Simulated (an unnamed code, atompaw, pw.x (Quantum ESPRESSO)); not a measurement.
## From atom to crystal: PAW (atompaw) potential for Re

Re (Z = 75), PAW, made with atompaw 4.2.0.5 (LDA (PW92), scalar-relativistic). Core [Kr] 4d10 4f14, reference 5s2 5p6 5d5 6s2 6p0. Waves: 5s (bound): rc 1.20 bohr; 6s (bound): rc 2.75 bohr; 5p (bound): rc 2.00 bohr; 6p (bound, empty): rc 2.75 bohr; 5d (bound): rc 2.75 bohr; 5d channel at 3 Ry: rc 2.75 bohr. Local part: ultrasoft scheme with l = 3 at 1 Ry, radius 2.10 bohr. Core correction: smooth core density matched at 1.90 bohr. Augmentation charge: besselshape compensation charge, radius 2.05 bohr; PAW radius 2.75 bohr; waves and projectors: modrrkj vanderbiltortho.

Atomic tests: cutoffs needed: 35 Ry and 70 Ry (the cutoffs (Ry, on a coarse ladder) from which the occupation-weighted sum of valence levels, in a spherical-Bessel basis at the reference potential, stays within 10 and 1 mRy of its value at 400 Ry); ghost test: no extra level below or beside the all-electron valence levels (s, p, d, f tested) (spherical-Bessel basis up to 400 Ry, 20 bohr box); lowest eigenvalue of the overlap operator: 0.63 (s channel).

Crystal test: diamond Re in pw.x 7.5, no spin, 8³ k-points, Fermi–Dirac smearing 0.01 Ry, cutoffs 85/850 Ry. The reference is all-electron LAPW (unnamed code) with the same functional, mesh and smearing; V0 and B0 come from Birch–Murnaghan fits to the pressures at five volumes. Errors are pseudo minus all-electron; Δ is the rms difference of the E(V) curves that follow from these fits, minima aligned, over ±6 % about the mean V0. Mesh and smearing are coarse, so the numbers serve the comparison and aren't converged zero-temperature values; the lattice is a test structure that the element need not adopt.

```
V (Å³/atom)  P all-electron (GPa)  P pseudo (GPa)
     20.420                 11.28           -3.39
     20.958                  5.24           -8.68
     21.495                 -0.05          -13.21
     22.032                 -4.71          -17.09
     22.570                 -8.79          -20.41
```

All-electron: a0 = 5.560 Å (V0 = 21.49 Å³/atom), B0 = 198.6 GPa.

Pseudopotential: mean pressure error (GPa): -13.15. The pressure does not cross zero within the volumes sampled, so no fit is given. The largest radius (2.75 bohr) exceeds half the bond length (2.28 bohr), so the spheres overlap, which is one possible source of error among others. This is a poor potential for the solid. The logarithmic derivative shows an extra or strongly shifted pseudo pole above the reference energy (p near 1.10 Ry).

**Question.** At the middle volume, how do free energy and pressure move when the wave cutoff is lowered (ecutrho held at 850 Ry)?

**Answer.**

```json
{"cutoff (Ry)": "38", "shift of F (meV/atom)": "+55.9", "shift of P (GPa)": "-0.99"}
{"cutoff (Ry)": "51", "shift of F (meV/atom)": "+29.1", "shift of P (GPa)": "-0.16"}
{"cutoff (Ry)": "68", "shift of F (meV/atom)": "+6.6", "shift of P (GPa)": "-0.30"}
```

The run at the middle volume (29 k-points, 10 iterations) took about 56 s on one core of a shared host (Intel(R) Xeon(R) Platinum 8559C, 192 threads, 1488 GiB, load 49).
